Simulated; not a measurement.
# PbO: a single-point run

Aim: a sound single-point run of PbO. The structure is shown as the input types it. The cell is built on a prototype (rocksalt) and needn't be the phase found in nature.

Program: an electronic-structure code. Level of theory: density functional or hybrid calculation with the settings of its input, plane waves (as first typed). These are calculated values, not measurements.

3 further runs of the same task are left out: 3 that didn't finish.

## Step 1: Starting point

The structure is cubic, space group Fm-3m (No. 225). Conventional cell: a = 5.213 Å, b = 5.213 Å, c = 5.213 Å, α = 90.00°, β = 90.00°, γ = 90.00°. Around Pb (site symmetry m-3m) lie 6 O at 2.61 Å. O (site symmetry m-3m) has 6 Pb at 2.61 Å as nearest neighbours.

Structure file:

```
CELL_PARAMETERS angstrom
0.00000 2.60652 2.60652
2.60652 0.00000 2.60652
2.60652 2.60652 0.00000
ATOMIC_POSITIONS crystal
Pb 0.00000 0.00000 0.00000
O 0.50000 0.50000 0.50000
```

## Step 2: Running it

input.yaml

```yaml
crystal:
  lattice:
    - [0.0, 2.6065174966, 2.6065174966]
    - [2.6065174966, 0.0, 2.6065174966]
    - [2.6065174966, 2.6065174966, 0.0]
  atoms:
    - { symbol: Pb, position: [0.0, 0.0, 0.0] }
    - { symbol: O, position: [0.5, 0.5, 0.5] }
kpoints:
  mp_grid: { grid: [6, 6, 6] }
hamiltonian:
  xc: r2scan
scf:
  occupations: { method: methfessel_paxton, width: 4 }
  n_extra_bands: 4
output:
  forces: true
  stress: true
  eigenvalues: true
```

The run is started by

```console
> dft run input.yaml --threads 4 --pin off --max-ram 3686MiB --backend cpu --events-out ev --progress --plain --runs-dir out
```

What happens when this is run?

The program finished normally. That alone doesn't make the input a sound one.

In the input, scf.occupations.method is methfessel_paxton; scf.occupations.width is 4. The width is far wider than usual, so occupations near the Fermi level are blurred and the entropy term grows.

The test: delete scf.occupations.width (the default then holds) and set scf.occupations.method to fixed.

Time and hardware: of two timed runs behind this (inputs of 2 atoms), the shorter took 0.93 s of wall time and the longer 1.2 s, on 4 threads of AMD EPYC 7R13 (Zen 3). For example: r2SCAN single point, 1.2 s. The hosts were shared, and the program was a development build.
